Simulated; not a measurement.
4 guesses for Ho₃Hf and where they end

Theory: DFT PBE, scalar-relativistic, plane waves, PAW, and for the lanthanide a 4f-in-core norm-conserving potential. Settings: cutoff 690 eV, Γ-centred meshes spaced at most about 0.3 Å⁻¹, and about 0.25 Å⁻¹ or finer for metals (2π included), Gaussian smearing. No spin polarisation in the final relaxations.

Each guess was relaxed in cell and atoms at zero pressure, within the symmetry of its start. All energies are static (0 K, no zero-point motion). Coordination counts all near atoms (those within 1.25 times the shortest distance at each site; a plus sign parts nearer from farther groups).

```
guess    made from  start group  V start (Å³/atom)             end group  V end (Å³/atom)  coordination at the end  gap on mesh (eV)  E over the lowest end (meV/atom)
    1  random cell        Fm-3m               22.4   Fm-3m (BiF3 (D0_3))             28.0           Ho 8+6, Hf 8+6                 0                               151
    2  random cell        Pm-3m               23.2          Pm-3m (ReO3)             44.7               Ho 2, Hf 6                 0                               991
    3   Nb3Ga type        Pm-3n               24.1                     ?                ?                        ?                 ?                                 ?
    4   YbPd3 type        Pm-3m               22.8  Pm-3m (Cu3Au (L1_2))             27.7             Ho 12, Hf 12                 0                                 0
```

Guess 3 as it starts:

```
Ho Hf
1.0
     5.77414    0.00000    0.00000
     0.00000    5.77414    0.00000
     0.00000    0.00000    5.77414
Ho Hf
6 2
Direct
  0.25000 0.00000 0.50000
  0.50000 0.75000 0.00000
  0.75000 0.00000 0.50000
  0.50000 0.25000 0.00000
  0.00000 0.50000 0.75000
  0.00000 0.50000 0.25000
  0.00000 0.00000 0.00000
  0.50000 0.50000 0.50000
```

**Question.** Fill in the missing row: what does this guess relax into, and where does it rank?

**Answer.** It ends in the A15 type, space group Pm-3n (No. 223), with a = 6.130 Å, 28.8 Å³/atom and no gap. It lies 269 meV/atom over the lowest end, above guess 1 and below guess 2. Counting all near atoms, this end has Ho 2+12, Hf 12 and the lowest (guess 4) has Ho 12, Hf 12.

```cif
data_structure
_symmetry_space_group_name_H-M 'P 1'
_symmetry_Int_Tables_number 1
_cell_length_a 6.1302
_cell_length_b 6.1302
_cell_length_c 6.1302
_cell_angle_alpha 90.000
_cell_angle_beta 90.000
_cell_angle_gamma 90.000
_cell_volume 230.37
loop_
_atom_site_label
_atom_site_type_symbol
_atom_site_fract_x
_atom_site_fract_y
_atom_site_fract_z
_atom_site_occupancy
Ho1 Ho 0.25000 0.00000 0.50000 1
Ho2 Ho 0.50000 0.75000 0.00000 1
Ho3 Ho 0.75000 0.00000 0.50000 1
Ho4 Ho 0.50000 0.25000 0.00000 1
Ho5 Ho 0.00000 0.50000 0.75000 1
Ho6 Ho 0.00000 0.50000 0.25000 1
Hf1 Hf 0.00000 0.00000 0.00000 1
Hf2 Hf 0.50000 0.50000 0.50000 1
```

Formation energies are uncorrected and refer to the elements' standard structures at the same level.

**Question.** Is the lowest end bound against the elements?

**Answer.** No: its formation energy is +0.11 eV/atom. It can't be a ground state, since the elements alone are lower.

These runs have no spin–orbit coupling, which can matter for Hf. A magnetic state wasn't ruled out in cells without spin, among them Fm-3m, Pm-3n. Cells relaxed within their symmetry can be saddle points. A lower structure may well exist outside this small set. Some structure types and database cells were kept out of the candidates from the start, so a known form may be missing.

The lanthanide is trivalent by construction, without f bands, f moments or other valences. The reference runs of the other elements, and any phases without the lanthanide, used 420 eV, which shifts energies against them by under 10 meV/atom. The lanthanide's reference is the lowest of its hcp, dhcp and fcc cells.

Time and hardware: 4 of the runs behind this (PBE cell relaxation; inputs of 4 to 8 atoms) took 2.6 to 7.3 min of wall time each, on one thread of Intel Xeon at 2.5 GHz (Skylake/Cascade Lake). Launch command: `dft run input.yaml --threads 1 --pin off --max-ram 2560MiB --backend cpu --events-out ev --progress --plain --runs-dir out`. The hosts were shared with other jobs. The program was a development build.
